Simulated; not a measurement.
Method: DFT PBE, scalar-relativistic, plane waves, PAW. Settings: cutoff 420 eV, Γ-centred meshes spaced at most about 0.3 Å⁻¹ (2π included), Gaussian smearing. No spin polarisation.

All energies are static (0 K, no zero-point motion).

Two relaxed structures of HfTi3O8:

A.

```
CELL_PARAMETERS angstrom
4.67419 0.00000 0.00000
0.00000 5.63552 0.00000
-0.06512 0.00000 5.00662
ATOMIC_POSITIONS crystal
Hf 0.50000 0.57249 0.00000
Ti 0.00000 0.42614 0.50000
Ti 0.50000 0.93685 0.50000
Ti 0.00000 0.07671 0.00000
O 0.26510 0.63434 0.65312
O 0.73490 0.63434 0.34688
O 0.27080 0.87360 0.17070
O 0.72920 0.87360 0.82930
O 0.21126 0.35710 0.17879
O 0.78874 0.35710 0.82121
O 0.23675 0.12887 0.67605
O 0.76325 0.12887 0.32395
```

B.

```
CELL_PARAMETERS angstrom
4.87937 0.00000 0.00000
0.00000 4.87937 0.00000
0.00000 0.00000 5.25528
ATOMIC_POSITIONS crystal
Hf 0.50000 0.50000 0.50000
Ti 0.00000 0.00000 0.50000
Ti 0.50000 0.00000 0.00000
Ti 0.00000 0.50000 0.00000
O 0.76691 0.23309 0.67565
O 0.23309 0.76691 0.67565
O 0.73110 0.73110 0.83725
O 0.26890 0.26890 0.83725
O 0.76691 0.76691 0.32435
O 0.23309 0.23309 0.32435
O 0.73110 0.26890 0.16275
O 0.26890 0.73110 0.16275
```

Task: Which would you expect to be lower, and how large is the difference?

Result: A is lower, by 85 meV/atom. A has space group P2 (No. 3), 11.0 Å³/atom and a gap of 2.70 eV on its mesh; B has Hf and Ti ordered on fluorite sites, space group P-42m (No. 111), 10.4 Å³/atom and a gap of 2.45 eV. Counting O atoms around Hf and Ti (those within 1.25 times the shortest such distance or 1.15 times the sum of covalent radii, 1.27 where that leaves under three; a plus sign parts nearer from farther groups; a slash parts the counts of unlike sites), A has Hf 6, Ti 4+2/6 and B has Hf 4+4, Ti 4+4. The lower one is the more open, so pressure narrows the difference. Origin: A, invented, then shaken at random and relaxed again; B, invented. Shaken at random and relaxed again, B falls into A, 85 meV/atom lower, so it is a saddle point or a shallow minimum. The lowest form computed isn't among them: it has Hf and Ti ordered on anatase sites, space group P-4m2 (No. 115), 12.3 Å³/atom and lies 17 meV/atom below the best shown. Checks on A: phonons real on a 2×1×1 q mesh, imaginary between its points (to 120i cm⁻¹, which can come from the interpolation).

These runs have no spin–orbit coupling, which can matter for Hf. Kohn–Sham gaps at this level usually fall short of measured ones. Cells without such a test can be saddle points. Some candidate types were left out of the draw beforehand, so a known form may be missing.
